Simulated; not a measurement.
The calculation used an electronic-structure code, DFT PBE, scalar-relativistic, plane waves, PAW. All cells share a 420 eV cutoff and Γ-centred k meshes spaced at most about 0.3 Å⁻¹ (about 0.25 or finer for metals, 2π included). No spin polarisation.

Temperature and zero-point effects are left out.

Two relaxed structures of CsYb₃Ta₂W:

A. Space group P4/mmm (No. 123), tetragonal, a = 5.001 Å, c = 11.142 Å. Cs has 6 Yb at 3.54–3.69 Å and 4 Cs at 5.00 Å; Yb on a site of symmetry 4mm is surrounded by 4 Ta at 3.13 Å, 1 Cs at 3.69 Å, 1 Yb at 3.77 Å and 4 W at 4.01 Å; Yb on a site of symmetry 4/mmm is surrounded by 4 Cs at 3.54 Å; around Ta lie 2 W at 2.50 Å, 4 Yb at 3.13 Å and 4 Ta at 3.54 Å; around W lie 4 Ta at 2.50 Å and 8 Yb at 4.01 Å.

B. Space group Cmmm (No. 65), orthorhombic, a = 6.683 Å, b = 10.803 Å, c = 7.316 Å. Around Cs lie 4 Ta at 3.58 Å and 2 Yb at 3.66 Å; Yb on a site of symmetry 2/m is surrounded by 2 W at 3.18 Å, 4 Yb at 3.18–3.34 Å and 4 Ta at 3.96 Å; around Yb on a site of symmetry mmm lie 4 Yb at 3.18 Å, 2 W at 3.34 Å, 2 Cs at 3.66 Å and 4 Ta at 4.10 Å; Ta has 1 W at 2.37 Å, 1 Ta at 2.58 Å, 2 Cs at 3.58 Å and 6 Yb at 3.96–4.10 Å; around W lie 2 Ta at 2.37 Å and 6 Yb at 3.18–3.34 Å.

Problem. Which would you expect to be lower, and how large is the difference?

Solution. A is lower, by 168 meV/atom. A has space group P4/mmm (No. 123), 39.8 Å³/atom and no gap on its mesh; B has space group Cmmm (No. 65), 37.7 Å³/atom and no gap. Counting all near atoms (those within 1.25 times the shortest distance at each site; a plus sign parts nearer from farther groups; a slash parts the counts of unlike sites), A has Cs 6, Yb 4/4+2, Ta 2, W 4 and B has Cs 6, Yb 8/6+4, Ta 2, W 2. The lower one is the more open, so pressure narrows the difference. Even the lower one lies +1.28 eV/atom against the reference forms of the elements (uncorrected), so neither is stable at this level. Both come from invented guesses.

Spin–orbit coupling, which can matter for Ta and W, is left out. The 4f shell of Yb is treated without a Hubbard U. Cells relaxed within their symmetry can be saddle points.
